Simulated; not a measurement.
**ThS2 in the cotunnite structure**

Computed with an electronic-structure code (plane waves, PAW, 500 eV cutoff): r²SCAN, scalar-relativistic, no spin polarisation, Γ-centred 4×6×4 mesh, 0.05 eV Gaussian smearing; PAW files: the program's generated set soft_2.

```xyz
12
Lattice="7.2887 0.0000 0.0000 0.0000 4.3099 0.0000 0.0000 0.0000 8.6464" Properties=species:S:1:pos:R:3 pbc="T T T"
Th    5.4673    1.0775    5.3287
Th    1.8230    1.0775    7.6408
Th    1.8214    3.2324    3.3177
Th    5.4658    3.2324    1.0055
S     4.6608    1.0775    8.0301
S     1.0164    1.0775    4.9394
S     2.6280    3.2324    0.6163
S     6.2723    3.2324    3.7069
S     3.8431    1.0775    2.9001
S     0.1987    1.0775    1.4230
S     3.4457    3.2324    5.7462
S     7.0900    3.2324    7.2233
```

The start was a prototype's sites filled with these elements; the Crystallography Open Database holds the compound in this structure.

Cell and atoms are those of this level's equilibrium.

Path: Γ–X–S–Y–Γ–Z–U–R–T–Z | X–U | Y–T | S–R, with Γ = (0.000, 0.000, 0.000), X = (0.500, 0.000, 0.000), S = (0.500, 0.500, 0.000), Y = (0.000, 0.500, 0.000), Z = (0.000, 0.000, 0.500), U = (0.500, 0.000, 0.500), R = (0.500, 0.500, 0.500), T = (0.000, 0.500, 0.500) in reciprocal vectors of the calculation's cell.

**Question.** Is it a metal or an insulator, and if it has a gap, where are the band edges on this path?

**Answer.** An insulator with a gap of 1.42 eV on the path, the valence band topping at Γ and the conduction band bottoming at Γ; the smallest direct gap is 1.42 eV.

Levels between -6 and 4 eV from the Fermi level at the path's named points:
| point | below E_F (eV) | above E_F (eV) |
| --- | --- | --- |
| Γ | -5.00 -4.93 -4.75 -4.73 -4.43 -4.24 -4.17 -3.99 -3.89 -3.81 -3.71 -3.63 -3.16 -3.09 -3.06 -3.06 -2.79 -2.38 -2.00 -1.89 -1.74 -0.89 -0.82 -0.71 | 0.71 1.53 1.54 1.89 2.00 2.12 2.22 2.23 2.31 2.34 2.36 2.44 2.54 2.54 2.55 2.62 2.65 2.69 2.73 2.74 2.77 2.79 2.81 2.86 2.94 2.98 3.06 3.07 3.12 3.17 3.18 3.20 3.30 3.57 3.72 |
| X | -5.02 -5.02 -4.86 -4.86 -4.52 -4.52 -4.03 -4.03 -3.71 -3.71 -3.60 -3.60 -2.79 -2.79 -2.65 -2.65 -2.46 -2.46 -1.98 -1.98 -1.91 -1.91 -1.20 -1.20 | 1.35 1.35 1.78 1.78 2.14 2.14 2.17 2.17 2.29 2.29 2.44 2.44 2.50 2.50 2.58 2.58 2.70 2.70 2.79 2.79 2.85 2.85 2.93 2.93 2.97 2.97 3.04 3.04 3.21 3.21 3.46 3.46 3.62 3.62 |
| S | -5.46 -5.46 -5.46 -5.46 -4.29 -4.29 -4.29 -4.29 -3.30 -3.30 -3.30 -3.30 -2.53 -2.53 -2.53 -2.53 -2.08 -2.08 -2.08 -2.08 -1.54 -1.54 -1.54 -1.54 | 2.04 2.04 2.04 2.04 2.22 2.22 2.22 2.22 2.36 2.36 2.36 2.36 2.52 2.52 2.52 2.52 2.72 2.72 2.72 2.72 2.79 2.79 2.79 2.79 3.06 3.06 3.06 3.06 3.84 3.84 3.84 3.84 |
| Y | -5.45 -5.45 -4.89 -4.89 -4.33 -4.33 -4.12 -4.12 -3.24 -3.24 -3.05 -3.05 -2.80 -2.80 -2.71 -2.71 -2.42 -2.42 -2.40 -2.40 -1.86 -1.86 -1.38 -1.38 | 1.83 1.83 2.04 2.04 2.19 2.19 2.23 2.23 2.42 2.42 2.45 2.45 2.56 2.56 2.63 2.63 2.68 2.68 2.70 2.70 2.82 2.82 2.82 2.82 2.92 2.92 3.11 3.11 3.41 3.41 3.94 3.94 3.96 3.96 |
| Z | -5.25 -5.25 -4.76 -4.76 -4.12 -4.12 -4.07 -4.07 -3.77 -3.77 -3.35 -3.35 -3.35 -3.35 -2.69 -2.69 -2.54 -2.54 -2.12 -2.12 -1.48 -1.48 -1.09 -1.09 | 1.20 1.20 1.62 1.62 2.05 2.05 2.31 2.31 2.39 2.39 2.45 2.45 2.50 2.50 2.63 2.63 2.63 2.63 2.75 2.75 2.76 2.76 2.91 2.91 2.97 2.97 2.97 2.97 3.12 3.12 3.22 3.22 3.38 3.38 3.60 3.60 |
| U | -5.05 -5.05 -4.77 -4.77 -4.41 -4.41 -3.99 -3.99 -3.75 -3.75 -3.58 -3.58 -2.93 -2.93 -2.59 -2.59 -2.41 -2.41 -2.20 -2.20 -1.57 -1.57 -1.55 -1.55 | 1.66 1.66 1.74 1.74 2.23 2.23 2.24 2.24 2.30 2.30 2.35 2.35 2.51 2.51 2.58 2.58 2.63 2.63 2.77 2.77 2.86 2.86 2.90 2.90 2.90 2.90 3.04 3.04 3.38 3.38 3.38 3.38 3.46 3.46 |
| R | -5.20 -5.20 -5.20 -5.20 -4.37 -4.37 -4.37 -4.37 -3.57 -3.57 -3.57 -3.57 -2.55 -2.55 -2.55 -2.55 -2.00 -2.00 -2.00 -2.00 -1.57 -1.57 -1.57 -1.57 | 1.96 1.96 1.96 1.96 2.30 2.30 2.30 2.30 2.42 2.42 2.42 2.42 2.57 2.57 2.57 2.57 2.69 2.69 2.69 2.69 2.74 2.74 2.74 2.74 3.07 3.07 3.07 3.07 3.85 3.85 3.85 3.85 |
| T | -5.17 -5.17 -4.71 -4.71 -4.21 -4.21 -4.14 -4.14 -3.70 -3.70 -3.19 -3.19 -3.01 -3.01 -2.65 -2.65 -2.47 -2.47 -2.03 -2.03 -1.81 -1.81 -1.72 -1.72 | 1.92 1.92 2.00 2.00 2.19 2.19 2.33 2.33 2.41 2.41 2.42 2.42 2.46 2.46 2.63 2.63 2.67 2.67 2.75 2.75 2.78 2.78 2.82 2.82 2.92 2.92 3.19 3.19 3.30 3.30 3.97 3.97 |

Formal charges Th⁴⁺, S²⁻ balance and leave closed shells on every ion, so a band insulator is expected, and the gap is 1.42 eV.

Within 0.6 eV of the edges the projected states are 87 % S 3p at the top of the valence band and 49 % Th 6d at the bottom of the conduction band. The conduction edge mixes several shells, so no single label fits the gap.

Kohn–Sham gaps of semilocal functionals lie under measured ones, often by a third or more. These numbers lack spin–orbit coupling.

The r2SCAN single point behind this (12 atoms in its input) took 34 s (wall time) on 8 threads (processor not recorded). The program was a development build.
